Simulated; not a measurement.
LaBi (rocksalt structure)

The computed numbers are results of r²SCAN, scalar-relativistic (no spin polarisation) in a plane-wave PAW code at 500 eV, 10×10×10 k-mesh, Gaussian smearing of 0.05 eV. The datasets are the program's generated set soft_2.

```
La Bi
1.0
     0.00000    3.33113    3.33113
     3.33113    0.00000    3.33113
     3.33113    3.33113    0.00000
La Bi
1 1
Cartesian
  3.3311 3.3311 3.3311
  0.0000 0.0000 0.0000
```

The compound is reported in the structure type of the start.

The cell has space group Fm-3m (read at 0.01 Å). In it the stress is 0.00, 0.00, 0.00, 0.00, 0.00, 0.00 GPa and the largest force component 0.000 eV/Å. Each change below starts from this cell, without further relaxation. Stress is in GPa, positive in compression, in the order xx, yy, zz, yz, xz, xy; energies are counted from the cell above and are free energies with the smearing's entropy, which match forces and stress in a metal.

Question: What happens when atom 1 (La) is moved by 0.02 Å along z?

Answer: The energy changes by 0.6 meV per cell, and the force on it along the shift is -0.063 eV/Å (−F/u = 3.14 eV/Å²). Stress: 0.00, 0.00, 0.02, 0.00, 0.00, 0.00.
```tsv
atom	Fx (eV/Å)	Fy	Fz
La1	0.000	0.000	-0.063
Bi2	0.000	0.000	0.063
```

Question: What stress follows from an engineering strain of 1 % in xz, atoms carried along?

Answer: 0.00, 0.00, 0.00, 0.00, -0.20, 0.00 GPa; the energy changes by 0.5 meV per cell.
The change of the stress over the strain gives a clamped-atom stiffness of about 20 GPa for this component.

Question: All atoms and the cell are disturbed at random:
```
CELL_PARAMETERS angstrom
0.01808 3.31877 3.31924
3.30642 0.03982 3.29750
3.34894 3.33955 -0.00271
ATOMIC_POSITIONS crystal
La 0.51333 0.47050 0.50382
Bi 0.98667 0.02950 0.99618
```
Give the energy change, the stress and the forces.

Answer: 91.5 meV per cell; stress 1.90, 1.34, 1.26, 0.12, -0.21, 0.02 GPa. The gap on the mesh goes from zero (metallic) to 0.25 eV.
| atom | Fx (eV/Å) | Fy | Fz |
| --- | --- | --- | --- |
| La1 | 0.589 | -0.364 | 0.351 |
| Bi2 | -0.589 | 0.364 | -0.351 |

Spin–orbit coupling, which matters for such heavy elements, is left out.

Timing: 4 timed runs behind this (r2SCAN single point; inputs of 2 atoms) needed 17 to 80 s of wall time each, on 2 threads of Arm Neoverse V1. Launch command: `dft run input.yaml --threads 2 --pin off --max-ram 2662MiB --backend cpu --events-out ev --progress --plain --runs-dir out`. The hosts were shared, so the times are rough. The program was a development build.
